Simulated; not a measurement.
A single layer of GdP after relaxation:

```
CELL_PARAMETERS angstrom
4.60683 0.00000 0.00000
-2.30342 3.98963 0.00000
0.00000 0.00000 28.00000
ATOMIC_POSITIONS crystal
Gd 0.33333 0.66667 0.49999
P 0.66667 0.33333 0.50001
```

Method: DFT PBE+U+D3(BJ), scalar-relativistic, plane waves, PAW. Cutoff 420 eV; k points 9×9×1 on the computed 2-atom cell (Γ-centred); Gaussian smearing, width 0.02 eV; U_eff Gd 6.00 eV on the f shells (Löwdin-orthogonalised atomic orbitals); collinear spin with starting moments 7.7 0.0 μB. No periodic images along c.

For the sheet, the band gap on the sampled k points is 1.33 eV and the least direct gap is 1.68 eV. The ionisation potential from the Kohn-Sham band edge is 4.21 eV. The electron affinity from the Kohn-Sham band edge is 2.88 eV. The nature of the gap is between opposite spins; within one spin it is 1.44 eV (up) and 1.64 eV (down) at most. The moment is 7.00 μB per cell. The bader charges (e) is Gd1 1.70, P2 -1.70.

The state reached may not be the lowest one. Spin-orbit coupling is left out, which matters for the bands of heavy elements. The sheet is a generated trial structure of the honeycomb type, which may not exist.

Timing: the PBE+U+D3(BJ) single point behind this (2 atoms in its input) took 47 s of wall time on 4 threads of Arm Neoverse V2, with a peak memory of 1.2 GiB. Launch command: `dft run input.yaml --threads 4 --pin off --max-ram 10240MiB --backend cpu --events-out ev --progress --plain --runs-dir out`. The host was shared, so the time is rough. The program was a development build.
